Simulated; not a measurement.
These are results of an electronic-structure code, DFT PBE, scalar-relativistic, plane waves, PAW, and for the lanthanide a 4f-in-core norm-conserving potential, not measurements. All cells share a 660 eV cutoff and Γ-centred k meshes spaced about 0.3 Å⁻¹ or finer (0.25 for metals, 2π included). No spin polarisation.

All energies are static (0 K, no zero-point motion).

Two forms of Pr₄Sb were relaxed alike.

A.

```
Pr Sb
1.0
    -3.66163    3.66163    3.66163
     3.66163   -3.66163    3.66163
     3.66163    3.66163   -3.66163
Pr Sb
4 1
Direct
  0.50000 0.50000 0.50000
  0.00000 0.00000 0.50000
  0.00000 0.50000 0.00000
  0.50000 0.00000 0.00000
  0.00000 0.00000 0.00000
```

B.

```
Pr Sb
1.0
     6.97356    0.00000    0.00000
     0.00000    6.97356    0.00000
     0.00000    0.00000    3.95974
Pr Sb
4 1
Direct
  0.74703 0.74703 0.50000
  0.25298 0.25298 0.50000
  0.74703 0.25298 0.50000
  0.25298 0.74703 0.50000
  0.00000 0.00000 0.00000
```

Question: Which is lower in energy, and by how much?

Answer: B is lower, by 15 meV/atom. A has space group Im-3m (No. 229), 39.3 Å³/atom and no gap on its mesh; B has space group P4/mmm (No. 123), 38.5 Å³/atom and no gap. In A, around Pr lie 2 Sb at 3.17 Å and 6 Pr at 3.66 Å; Sb has 8 Pr at 3.17 Å. In B, Pr has 2 Sb at 3.19 Å, 4 Pr at 3.45–3.53 Å and 2 Pr at 3.96 Å; Sb is surrounded by 8 Pr at 3.19 Å and 2 Sb at 3.96 Å. Both come from trial cells of a structure search, whose lowest cell (Cmmm, 35.7 Å³/atom) lies 295 meV/atom below the lower of the two.

The k mesh leaves some 4 meV/atom of noise in the energy of each metallic cell. Spin–orbit coupling, which can matter for Sb, is left out. Cells relaxed within their symmetry can be saddle points. Some candidate types were left out of the draw beforehand, so a known form may be missing.

The lanthanide is trivalent by construction, without f bands, f moments or other valences.

Cost: 3 of the runs behind this (PBE cell relaxation; inputs of 5 atoms) took 46 s to 3 min of wall time each, on 1 to 4 threads of Arm Neoverse V2. Launch command of the longest: `dft run input.yaml --threads 1 --pin off --max-ram 2816MiB --backend cpu --events-out ev --progress --plain --runs-dir out`. The hosts were shared, so the times are rough. The program was a development build.
